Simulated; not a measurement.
One element of this relaxed crystal is hidden as X:

```
cell (Å)
  3.419 0.000 0.000
  -1.709 2.961 0.000
  0.000 0.000 6.816
  X 0.0000 0.0000 0.0000
  X 0.0000 0.0000 0.5000
  Se 0.3333 0.6667 0.2500
  Se 0.6667 0.3333 0.7500
```

All-electron LAPW under PBE, scalar-relativistic and without spin polarisation, finds it within 0.02 GPa of zero pressure, with a formation energy of -1.09 eV/atom from the elements, no gap. The structure needn't be the ground state.

Problem. Which element is X?

Solution. Ti, which makes the crystal TiSe. Other candidates weren't computed, and some may come near.

Run times: of two timed runs behind this (inputs of 4 atoms), the shorter needed 5 s of wall time and the longer 54 s, on one thread of Intel Xeon 6975P-C (Granite Rapids). The hosts were shared, and the program was a development build.
